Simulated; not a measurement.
# NaCl: phonon heat capacity and phonon entropy against temperature

All results are calculated. Harmonic vibrational free energy, entropy and heat capacity at constant volume, per atom, from the force constants of a q mesh, imaginary modes left out; plane waves with PAW datasets, Gamma-centred k mesh.

Structure of every row:
```
NaCl
1.0
      1.9770    -3.4259     0.0000
      1.9770     3.4259     0.0000
      0.0000     0.0000     6.8430
Na Cl
2 2
Direct
  0.50000 0.50000 0.50000
  0.50000 0.50000 0.00000
  0.83339 0.16661 0.25000
  0.16661 0.83339 0.75000
```

Settings of every row: functional PBE; dispersion none; spin none; wave cutoff 420 eV; k mesh 8x8x4; occupations fixed; smearing width 0 eV; pressure 0 GPa; phonon method linear response; q mesh 2x2x1.

Limits: coarse q mesh; image ties in doubt; phonon interpolation lacks quadrupole term; the cell comes from a prototype or a list of computed structures and needn't be the stable phase.

```csv
row,temperature (K),phonon heat capacity (kB/atom),phonon entropy (kB/atom),phonon free energy (meV/atom)
1,200,2.757,3.358,-1.8
2,300,?,?,?
3,400,2.936,5.344,-78.6
4,500,2.959,6.002,-127.6
5,600,2.971,6.543,-181.7
6,700,2.979,7.001,-240.1
7,800,2.984,7.399,-302.2
8,900,2.987,7.751,-367.5
9,1000,2.989,8.066,-435.7
```

Question: what phonon heat capacity and phonon entropy should row 2 give?

Worked fit of phonon heat capacity. At high temperature a harmonic heat capacity falls short of its limit by a term in 1/T², so take t = (100 K / T)². The shown rows have t = 0.25, 0.0625, 0.04, 0.02778, 0.02041, 0.01562, 0.01235, 0.01. Least squares give phonon heat capacity = 2.9997 − 1.0329 × t + 0.248 × t² kB/atom; a straight line predicts inner rows, each left out in turn, worse (root mean square 0.0011 against 0.00032 kB/atom). All shown rows lie on it to the printed digit. The constant, 2.9997 kB/atom, is to be held against the harmonic limit of 3 k_B an atom. The withheld row has t = 0.11111, so the fit gives 2.9997 − 1.0329 × (0.11111) + 0.248 × (0.11111)² = 2.888 kB/atom.

The calculation gave 2.888 kB/atom. The fit meets it to the printed digit.

Worked fit of phonon entropy. Entropy rises as the heat capacity times the change of ln T, so take t = ln(T / 300 K). The shown rows have t = -0.4055, 0.2877, 0.5108, 0.6931, 0.8473, 0.9808, 1.0986, 1.204. Least squares give phonon entropy = 4.5153 + 2.88075 × t + 0.05887 × t² kB/atom; a straight line predicts inner rows, each left out in turn, worse (root mean square 0.016 against 0.0038 kB/atom). The rows lie off it by 0.001, -0.005, 0.000, 0.003, 0.003, 0.002, 0.000, -0.003 (root mean square 0.0027 kB/atom), a smooth pattern that one more power would take up: the form is only approximate. The slope at t = 0, 2.88 kB/atom, estimates the heat capacity at 300 K. The withheld row has t = 0, so the fit gives 4.5153 + 2.88075 × (0) + 0.05887 × (0)² = 4.515 kB/atom.

The calculation gave 4.506 kB/atom. The fit lies 0.009 kB/atom (0.19 % of the column's range) above it; its largest miss of a shown row is 0.005 kB/atom.

The other values of row 2: phonon free energy -36 meV/atom.

The PBE phonon run behind this took 4.6 min on one thread of Intel Xeon Platinum 8488C (Sapphire Rapids), with a peak memory of 1.2 GiB. Command: `dft run input.yaml --threads 1 --pin off --max-ram 2048MiB --backend cpu --events-out ev --progress --plain --runs-dir out`. The host was shared with other jobs. The program was a development build.
